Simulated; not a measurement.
Structure search for DySb2S3

These are results of DFT PBE, scalar-relativistic, plane waves, PAW, and for the lanthanide a 4f-in-core norm-conserving potential, in the program, not measurements. Settings: cutoff 630 eV, Γ-centred meshes spaced at most about 0.3 Å⁻¹, and about 0.25 Å⁻¹ or finer for metals (2π included), Gaussian smearing. No spin polarisation.

Energies over the elements count from the elements' standard structures at the same level, with no fitted energy shifts.

Temperature and zero-point effects are left out. Larger cells and other orderings weren't all tried, so the list isn't exhaustive. For metals, differences of a few meV/atom aren't resolved. No dispersion correction is applied, so the spacing and binding between layers, chains or molecules are poorly described (P-3m1), and this can change margins and order among such cells. Spin–orbit coupling, which can matter for Sb, is left out. In Cmmm at 22.9 Å³/atom, P-3m1, Cmmm at 27.8 Å³/atom, R32, R-3m and others an odd number of valence electrons (the lanthanide is held trivalent, its 4f shell in the core) allows no gap without spin; another valence of the lanthanide, a larger cell or a magnetic state could open one. The reference form of S is held partly by dispersion forces, which this level lacks.

Invented guesses were relaxed alike, and ends that match in structure were merged. ΔE counts from the first row. Coordination counts S or Sb atoms around Dy (for each partner element, those within 1.25 times its shortest distance or 1.15 times the sum of covalent radii, where it is the nearest in units of that sum or under 1.3; a plus sign parts groups by distance over the sum of covalent radii). The ends were matched against large subsets of the Crystallography Open Database and the Materials Project, so a missing match doesn't prove that a structure is unreported.

```tsv
#	reached from	type and space group	atoms	Å³/atom	coordination	ΔE (meV/atom)	gap on mesh (eV)	in databases
1	TlAg3Te2 type (Cmmm)	Cmmm (No. 65)	6	22.9	Dy 4+8	0	0.00	no match
2	Sn2GeTe3 type (P-3m1)	P-3m1 (No. 164)	6	24.2	Dy 6	29	0.00	no match
3	random cell	Cmmm (No. 65)	6	27.8	Dy 6+8	32	0.00	no match
4	random cell	R32 (No. 155)	6	23.1	Dy 6+8	66	0.00	no match
5	Pr2GeRh3 type (R-3m)	R-3m (No. 166)	6	26.5	Dy 8	71	0.00	no match
6	random cell	Immm (No. 71)	6	25.7	Dy 4+8	114	0.00	no match
```

The lowest: Space group Cmmm (No. 65), orthorhombic, a = 3.601 Å, b = 18.322 Å, c = 4.158 Å. Dy is surrounded by 4 S at 2.75 Å, 4 S at 3.14 Å, 2 Dy at 3.60 Å and 4 Sb at 3.82 Å; Sb has 4 S at 2.82 Å; S on a site of symmetry mmm has 4 Dy at 2.75 Å; S on a site of symmetry m2m has 4 Sb at 2.82 Å and 2 Dy at 3.14 Å. Its energy over the elements is −0.68 eV/atom. It lies below the elements, which doesn't yet make it stable against other compounds or structures. An observed structure of this formula, if there is one, may be missing.

Space group Cmmm (No. 65). a = 3.601 Å, b = 18.322 Å, c = 4.158 Å, α = 90.00°, β = 90.00°, γ = 90.00°
| atom | site | symmetry | x | y | z |
| --- | --- | --- | --- | --- | --- |
| Dy | 2a | mmm | 0.0000 | 0.0000 | 0.0000 |
| Sb | 4j | m2m | 0.0000 | 0.8249 | 0.5000 |
| S | 2c | mmm | 0.5000 | 0.0000 | 0.5000 |
| S | 4i | m2m | 0.0000 | 0.6407 | 0.0000 |

The second: Space group P-3m1 (No. 164), trigonal, a = 3.750 Å, c = 11.926 Å. Dy is surrounded by 6 S at 2.70 Å; Sb has 3 S at 2.88 Å, 3 S at 3.27 Å and 6 Sb at 3.75 Å; S on a site of symmetry 3m has 3 Dy at 2.70 Å and 3 Sb at 3.27 Å; around S on a site of symmetry -3m lie 6 Sb at 2.88 Å. Counting S or Sb atoms around Dy, the first has Dy 4+8 and the second has Dy 6. Cells relaxed within their symmetry can be saddle points. Some candidate types were left out of the draw beforehand, so a known form may be missing.

The lanthanide is trivalent by construction, without f bands, f moments or other valences. The reference runs of the other elements, and any phases without the lanthanide, used 420 eV, which shifts energies against them by under 10 meV/atom. The lanthanide's reference is the lowest of its hcp, dhcp and fcc cells.
